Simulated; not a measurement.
A field-response calculation (clamped ions) of an ordered 4-atom cell of MgCdTe2 on the zincblende lattice (P-4m2) with a plane-wave code, at the level r2SCAN. Cell and atoms come from a relaxation with r2SCAN.

Input file:
```yaml
crystal:
  lattice:
    - [4.6129369645, 0.0, 0.0]
    - [0.0, 4.6129369645, 0.0]
    - [0.0, 0.0, 6.485755527]
  atoms:
    - { symbol: Mg, position: [0.0, 0.0, 0.0] }
    - { symbol: Te, position: [0.0, 0.5, 0.2443026743] }
    - { symbol: Cd, position: [0.5, 0.5, 0.5] }
    - { symbol: Te, position: [0.5, 0.0, 0.7556973257] }
kpoints:
  mp_grid: { grid: [4, 4, 4] }
hamiltonian:
  xc: r2scan
scf:
  occupations: { method: fixed }
dielectric: {}
```

Run as `dft run input.yaml --threads 2 --pin off --max-ram 2211MiB --backend cpu --events-out ev --progress --plain --runs-dir out`.

Main lines of the log:
```
Functional definition: r2SCAN
Crystal: 4 atoms, lattice volume = 138.012 Å³
Basis set: ecut = 500 eV, 3547 PW (Γ)
Bands: 38, of which v1, the nominal top of the filled ones, is band 31 counted from 1 (30 counted from 0)
Symmetry: 8 space group operations
k-points: 30 of 64 (irreducible under 2 space group operations, time reversal used)
Free energy (F): -24187.459292 eV
Fermi energy:    5.419045 eV
--- Dielectric response (ions clamped): 3 representative field directions + reference, inside a basis on a mesh of 384 k-points ---
  ε∞ (high-frequency dielectric tensor):
        6.072069     0.000000     0.000000
        0.000000     6.072069     0.000000
        0.000000     0.000000     6.004809
  Born effective charges Z* (e; rows j = field, columns β = displacement):
    site 0:
         1.85634    0.00000    0.00000
         0.00000    1.85634    0.00000
         0.00000    0.00000    2.06236
    site 1:
        -2.16843    0.00000    0.00000
         0.00000   -1.93793    0.00000
         0.00000    0.00000   -2.06265
    site 2:
         2.25001    0.00000    0.00000
         0.00000    2.25001    0.00000
         0.00000    0.00000    2.06294
    site 3:
        -1.93793    0.00000    0.00000
         0.00000   -2.16843    0.00000
         0.00000    0.00000   -2.06265
  ε∞ is read to err by 3.4e-2, Z* by 3.4e-2 e
```

ε∞: 6.07 along x and y, 6.00 along z. Born charges, averaged over directions: Mg +1.93, Te -2.06, Cd +2.19 e.

Simulation only: spin-unpolarised, and no claim that this is the phase found in nature.

Timing: 4 timed runs behind this (inputs of 4 atoms) took 7.6 to 94 s of wall time each, on 2 threads (processor not recorded). Of these: r2SCAN relaxation, 34 s. The program was a development build.
